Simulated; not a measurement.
# What DFT gives for AgI

```xyz
2
Lattice="0.0000 3.1164 3.1164 3.1164 0.0000 3.1164 3.1164 3.1164 0.0000" Properties=species:S:1:pos:R:3 pbc="T T T"
Ag    3.1164    3.1164    3.1164
I     0.0000    0.0000    0.0000
```

Single point with PBEsol, no spin polarisation. Cutoff 420 eV, PAW datasets, 7×7×7 Γ-centred k mesh, fermi-dirac filling (width 0.0627 eV).

Q: Is it stable against the elements?

A: -0.09 eV an atom against the elements' usual phases (free molecules for gases, crystals otherwise, with no correction for O₂ or N₂), so it is bound against them; other compounds may still compete. Relaxing would lower it.

Q: Give the Bader charges.

A: Bader charges in e: Ag +0.33, I -0.33. In the mean Ag gives up most and I takes most.

Q: Which orbitals make up the band edges?

A: Within 0.7 eV of the edges, the states project mainly on I p (70 %) and Ag d (27 %) below the gap and on Ag s (82 %) above it.

Q: Metal or insulator? Give the gap.

A: The gap is 0.71 eV, indirect (the least direct gap found is 2.02 eV).

Q: Describe some of the short contacts.

A: Ag–I at 3.12 Å: least valence density 0.18 e/Å³ and ELF 0.19 there. Both are smooth PAW fields, read partly inside the augmentation spheres.

Q: Is the cell too large or too small?

A: The pressure is -4.1 GPa (compression positive), so with the atoms held at these fractions the cell would first shrink.

Origin: a known structure type with other elements, at an estimated volume, so it need not be a known compound. Caveats: no spin-orbit coupling, which can shift this gap by tenths of an eV; the mesh misses a band edge that the path finds.

The run behind this (2 atoms in its input) took 8.9 s of wall time on one thread (processor not recorded). The program was a development build.
